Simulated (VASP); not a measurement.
The system is Ti2SiTe2.

```
Ti Si Te
1.0
     4.36539    0.00000    0.00000
    -2.18269    3.78054    0.00000
     0.00000    0.00000    7.09296
Ti Si Te
2 1 2
Direct
  0.00000 0.00000 0.99478
  0.66667 0.33333 0.63044
  0.33333 0.66667 0.36788
  0.66667 0.33333 0.23830
  0.33333 0.66667 0.76860
```

The cell was built by a generator and needn't be a form met in nature.

| Property | Result |
| --- | --- |
| Program | VASP 6.6.1 |
| Task | relaxation of cell and atoms |
| Functional | PBE |
| Potentials or basis | VASP PAW PBE potentials, release 64 (Ti_sv, Si, Te) |
| Cutoff | 520 eV |
| k mesh | 4 × 4 × 2 |
| Occupations | gaussian, width 0.15 eV |
| Spin | no spin polarisation |

At the start: pressure -0.9 GPa; volume 23.41 Å³/atom.

Problem. How do energy, volume and symmetry change on relaxing?

Solution. Over 22 steps the energy falls by 416.3 meV/atom and the volume is 22.55 Å³/atom (-3.7 %); space group P3m1 (No. 156, to 0.05 Å).

The path:
| step | energy change (eV) | largest force (eV/Å) | pressure (GPa) | volume (Å³) |
| --- | --- | --- | --- | --- |
| 1 | 0.0000 | 2.3091 | -0.90 | 117.06 |
| 2 | -0.4326 | 1.5341 | -1.04 | 114.84 |
| 3 | -0.8943 | 1.2198 | 0.89 | 110.64 |
| 4 | -0.9074 | 1.2630 | 1.52 | 109.76 |
| 5 | -1.2460 | 1.1288 | -0.01 | 112.82 |
| 6 | -1.3564 | 1.8668 | 0.90 | 121.69 |
| 7 | -1.5482 | 1.4361 | -0.79 | 117.21 |
| 8 | -1.8257 | 0.8926 | 1.45 | 115.23 |
| 9 | -1.8268 | 0.9378 | 1.44 | 115.17 |
| 10 | -1.9526 | 0.5367 | -2.74 | 121.02 |
| 11 | -1.9596 | 0.5895 | -2.23 | 119.95 |
| 12 | -2.0280 | 0.6626 | 0.91 | 113.36 |
| 13 | -2.0359 | 0.6417 | 0.33 | 114.93 |
| 14 | -2.0682 | 0.1978 | -0.77 | 114.71 |
| 15 | -2.0690 | 0.1948 | -0.86 | 114.69 |
| 16 | -2.0754 | 0.1393 | 0.93 | 110.98 |
| 17 | -2.0790 | 0.1523 | 0.37 | 112.32 |
| 18 | -2.0790 | 0.1565 | 0.43 | 112.49 |
| 19 | -2.0760 | 0.1436 | -0.24 | 113.58 |
| 20 | -2.0787 | 0.1476 | -0.09 | 112.68 |
| 21 | -2.0790 | 0.1318 | 0.01 | 112.54 |
| 22 | -2.0816 | 0.0505 | 0.01 | 112.76 |

Final structure:
```xyz
5
Lattice="3.9409 0.0000 0.0000 -1.9705 3.4129 0.0000 0.0000 0.0000 8.3835" Properties=species:S:1:pos:R:3 pbc="T T T"
Ti    0.0000    0.0000    8.3555
Ti    1.9705    1.1376    4.7705
Si    0.0000    2.2753    3.7639
Te    1.9705    1.1376    1.6365
Te    0.0000    2.2753    6.6241
```

Caveat: the k mesh is coarse (spacing up to 0.44 Å⁻¹), so the values aren't converged.

The PBE cell relaxation behind this (5 atoms in its input) took 1.9 min of wall time on 2 MPI ranks of Intel Xeon 6975P-C (Granite Rapids). The command was `mpirun -np 2 vasp_std > vasp.out`. The host was shared, so the time is rough.
